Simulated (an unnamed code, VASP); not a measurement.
Two plane-wave programs on MoSe2

The input INCAR:

```
SYSTEM = MoSe2
ALGO = Normal ; DIPOL = 0.5 0.5 0.316
EDIFF = 1E-6 ; ENCUT = 520
GGA = PE ; IDIPOL = 3
ISIF = 2 ; ISMEAR = 0
LASPH = .True. ; LCHARG = .True.
LDIPOL = .True. ; LELF = .True.
LREAL = .False. ; LVACPOTAV = .True.
LVHAR = .True. ; LWAVE = .False.
NBANDS = 35 ; NELM = 100
PREC = Accurate ; SIGMA = 0.01
```

KPOINTS

```
k-points
0
Gamma
  6 6 1
  0 0 0
```

POSCAR

```
MoSe2
1.0
    3.3061091499      0.0000000000      0.0000000000
   -1.6530545750      2.8631745115      0.0000000000
    0.0000000000      0.0000000000     44.2954452752
Mo Se
2 4
Direct
    0.3333333333      0.6666666667      0.2412422928
    0.3333333333      0.6666666667      0.3908768749
    0.6666666667      0.3333333333      0.2786308371
    0.6666666667      0.3333333333      0.2038477210
    0.0000000000      0.0000000000      0.4282714467
    0.0000000000      0.0000000000      0.3534883306
```

Input for the unnamed code:

```yaml
crystal:
  lattice:
    - [3.3061091499, 0.0, 0.0]
    - [-1.653054575, 2.8631745115, 0.0]
    - [0.0, 0.0, 44.2954452752]
  atoms:
    - { symbol: Mo, position: [0.3333333333, 0.6666666667, 0.2412422928] }
    - { symbol: Se, position: [0.6666666667, 0.3333333333, 0.2786308371] }
    - { symbol: Se, position: [0.6666666667, 0.3333333333, 0.203847721] }
    - { symbol: Mo, position: [0.3333333333, 0.6666666667, 0.3908768749] }
    - { symbol: Se, position: [0.0, 0.0, 0.4282714467] }
    - { symbol: Se, position: [0.0, 0.0, 0.3534883306] }
  periodic: [true, true, false]
kpoints:
  mp_grid: { grid: [6, 6, 1] }
hamiltonian:
  xc: pbe
scf:
  occupations: { method: fixed }
output:
  optics:
    e_range: [0, 13]
    de: 0.05
    sigma: 0.1
    bands: { spectra_wanted_up_to: 13 }
```

Alike in both runs: task single point; functional PBE; k mesh 6 × 6 × 1; no spin polarisation.

|  | VASP | unnamed code |
| --- | --- | --- |
| version | VASP 6.6.1 | unnamed code |
| potentials or method | VASP PAW PBE potentials, release 64 (Mo_sv, Se) | plane waves, PAW |
| plane-wave cutoff (eV) | 520 | 420 |
| occupations | gaussian, width 0.01 eV | fixed |
| valence electrons in the cell | 52 | 92 |

|  | VASP | unnamed code | unnamed code less VASP |
| --- | --- | --- | --- |
| gap on the k mesh at the Fermi level (eV) | 1.27 | 1.27 | +0.005 |

The two sets of potentials don't hold the same shells in valence.

PBE gaps usually lie below the measured ones, often by a third to a half.

Cost of the runs:

|  | unnamed code | VASP |
| --- | --- | --- |
| wall time | 81 s | not given |
| run on | 4 threads | 1 core |
| processor | Arm Neoverse N1 | Intel Xeon 6975P-C (Granite Rapids) |
| launch command | `dft run input.yaml --threads 4 --pin off --max-ram 5529MiB --backend cpu --events-out ev --progress --plain --runs-dir out` | `mpirun -np 1 vasp_std > vasp.out` |

Each time is that of a single run on a host shared with other jobs, which can slow it. A run may also have computed things that aren't shown. The unnamed code was a development build.
